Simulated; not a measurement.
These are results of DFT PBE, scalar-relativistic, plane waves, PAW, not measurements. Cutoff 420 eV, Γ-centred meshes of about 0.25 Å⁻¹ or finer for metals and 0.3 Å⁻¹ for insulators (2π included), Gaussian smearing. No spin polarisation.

These are static total energies at zero pressure.

Two forms of ZrNb2N3 were relaxed alike.

A.

Space group R-3m:H (No. 166). a = 3.064 Å, b = 3.064 Å, c = 24.712 Å, α = 90.00°, β = 90.00°, γ = 120.00°
```tsv
atom	site	symmetry	x	y	z
Zr	3a	-3m	0.0000	0.0000	0.0000
Nb	6c	3m	0.0000	0.0000	0.7771
N	3b	-3m	0.6667	0.3333	0.8333
N	6c	3m	0.6667	0.3333	0.9423
```

B.

Space group P-6m2 (No. 187). a = 3.011 Å, b = 3.011 Å, c = 8.696 Å, α = 90.00°, β = 90.00°, γ = 120.00°
```tsv
atom	site	symmetry	x	y	z
Zr	1a	-6m2	0.0000	0.0000	0.0000
Nb	2g	3m.	0.0000	0.0000	0.3351
N	2h	3m.	0.3333	0.6667	0.1763
N	1d	-6m2	0.3333	0.6667	0.5000
```

Task: Which would you expect to be lower, and how large is the difference?

Result: A is lower, by 70 meV/atom. A has space group R-3m (No. 166), 11.2 Å³/atom and no gap on its mesh; B has Zr and Nb ordered on tungsten carbide sites, space group P-6m2 (No. 187), 11.4 Å³/atom and no gap. In A, Zr is surrounded by 6 N at 2.27 Å, 6 Zr at 3.06 Å and 6 Nb at 3.25 Å; Nb is surrounded by 6 N at 2.20–2.25 Å, 6 Nb at 3.06 Å and 3 Zr at 3.25 Å; N on a site of symmetry -3m has 6 Nb at 2.25 Å; 1 more site not described. In B, Zr has 6 N at 2.32 Å, 2 Nb at 2.91 Å and 6 Zr at 3.01 Å; Nb is surrounded by 6 N at 2.22–2.25 Å, 7 Nb at 2.87–3.01 Å and 1 Zr at 2.91 Å; around N on a site of symmetry 3m lie 3 Nb at 2.22 Å and 3 Zr at 2.32 Å; 1 more site not described. Both come from trial cells of a structure search.

Cells relaxed within their symmetry can be saddle points.

Wall time of the runs, where recorded: PBE cell relaxation (2 runs, 6 atoms), 1.7 to 2.8 min each on one thread; PBE phonon run, 19 min on 3 threads. They ran on Arm Neoverse V1. Launch command of the longest: `dft run input.yaml --threads 3 --pin off --max-ram 7680MiB --backend cpu --events-out ev --progress --plain --runs-dir out`. The times give a sense of scale, and aren't a controlled comparison. The hosts were shared, and the program was a development build.
